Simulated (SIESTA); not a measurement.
This SIESTA 5.4.2 run on TaO2 needs a look.

Contents of TaO2.fdf:

```
SystemName                      TaO2
SystemLabel                     TaO2
NumberOfSpecies                 2
NumberOfAtoms                   3
%block ChemicalSpeciesLabel
  1  73 Ta
  2   8 O
%endblock ChemicalSpeciesLabel

LatticeConstant                 4.9453222300 Ang
%block LatticeParameters
  1.0000000000 1.0000000000 1.0000000000 35.9964386408 35.9964386404 35.9964386704
%endblock LatticeParameters
AtomicCoordinatesFormat         Fractional
%block AtomicCoordinatesAndAtomicSpecies
     0.0000000000     0.0000000000     0.0000000000  1  Ta
     0.2520000000     0.2520000000     0.2520000000  2  O
     0.7480000000     0.7480000000     0.7480000000  2  O
%endblock AtomicCoordinatesAndAtomicSpecies

%block kgrid.MonkhorstPack
  1 0 0 0.0
  0 1 0 0.0
  0 0 1 0.0
%endblock kgrid.MonkhorstPack
XC.Functional                   GGA
XC.Authors                      PBEsol
PAO.BasisSize                   DZP
PAO.EnergyShift                 0.002 Ry
Mesh.Cutoff                     800 Ry
Spin                            polarized
%block DM.InitSpin
    1   0.500
    2   0.000
    3   0.000
%endblock DM.InitSpin
DFTU.ProjectorGenerationMethod  1
%block DFTU.Proj
  Ta 1
  n=5 2
  3.00 0.00
  0.0
%endblock DFTU.Proj
DFTU.FirstIteration             true
OccupationFunction              FD
ElectronicTemperature           0.05 eV
MaxSCFIterations                100
SCF.MustConverge                false
SCF.Mixer.Method                Pulay
SCF.Mixer.Weight                0.1
SCF.Mixer.History               10
SCF.DM.Tolerance                5.0e-05
SCF.H.Tolerance                 1.0e-03 eV
WriteForces                     true
Charge.Mulliken                 end
%block ProjectedDensityOfStates
  EF -15.0 10.0 0.05 301 eV
%endblock ProjectedDensityOfStates
%block PDOS.kgrid.MonkhorstPack
   12   0   0  0.0
    0  12   0  0.0
    0   0  12  0.0
%endblock PDOS.kgrid.MonkhorstPack
```

Potentials or basis: PseudoDojo 0.4 standard (PBEsol files), DZP (energy shift 0.002 Ry).

Run with:

```console
$ siesta TaO2.fdf > TaO2.out 2>&1
```

TaO2.out:

```text
Version         : 5.4.2

                           ***********************
                           *  WELCOME TO SIESTA  *
                           ***********************

 NOTE: Siesta V5 introduces some new defaults for basis-set generation
 NOTE: which might lead to slightly different numerical results.
 NOTE: Please see the manual for full details and compatibility measures.

reinit: Reading from file TaO2.fdf

reinit: -----------------------------------------------------------------------
reinit: System Name: TaO2
reinit: -----------------------------------------------------------------------
reinit: System Label: TaO2
[... 626 lines left out ...]
     spin moment: {S} , |S| = {        0.0        0.0    0.99999 }     0.99999
   scf:    4    -2661.902367    -2662.284090    -2662.353405  0.199513 -3.118746  1.691275
     spin moment: {S} , |S| = {        0.0        0.0    1.00000 }     1.00000
   scf:    5    -2662.337279    -2662.423754    -2662.493070  0.056521 -2.515521  0.757440
     spin moment: {S} , |S| = {        0.0        0.0    1.00000 }     1.00000
hubbard_term: recalculating local occupations    2
hubbard_term: maximum change in local occup.    0.409188
hubbard_term: recalculating Hamiltonian
   scf:    6    -2662.531065    -2662.544492    -2662.613808  0.003369 -2.503867  1.710802
     spin moment: {S} , |S| = {        0.0        0.0    1.00000 }     1.00000
hubbard_term: recalculating local occupations    3
hubbard_term: maximum change in local occup.    0.003402
[... 19 lines left out ...]
     spin moment: {S} , |S| = {        0.0        0.0    1.00000 }     1.00000
hubbard_term: recalculating local occupations    7
hubbard_term: maximum change in local occup.    0.000867
   scf:   13    -2662.612275    -2662.606903    -2662.676356  0.001759 -2.278975  1.473323
     spin moment: {S} , |S| = {        0.0        0.0    1.00000 }     1.00000
hubbard_term: recalculating local occupations    8
hubbard_term: maximum change in local occup.    0.001168
hubbard_term: recalculating Hamiltonian
   scf:   14    -2662.614316    -2662.612898    -2662.682312  0.000734 -2.301797  1.454123
     spin moment: {S} , |S| = {        0.0        0.0    1.00000 }     1.00000
hubbard_term: recalculating local occupations    9
hubbard_term: maximum change in local occup.    0.000050
   scf:   15    -2662.612732    -2662.612797    -2662.682218  0.000140 -2.298026  1.456187
     spin moment: {S} , |S| = {        0.0        0.0    1.00000 }     1.00000
   scf:   16    -2662.645957    -2662.629407    -2662.698722  0.046451 -3.641243  0.274845
```

Problem. Diagnose the run.

Solution. The run was cut off at its time limit. The input holds a flaw that was put in on purpose: Gamma point alone (kgrid.MonkhorstPack = ["1 0 0 0.0", "0 1 0 0.0", "0 0 1 0.0"]).

Timing: the SIESTA run behind this (3 atoms in its input) was stopped at its time limit after 4 min of wall time on one thread of Arm Neoverse V1. The host was shared with other jobs.
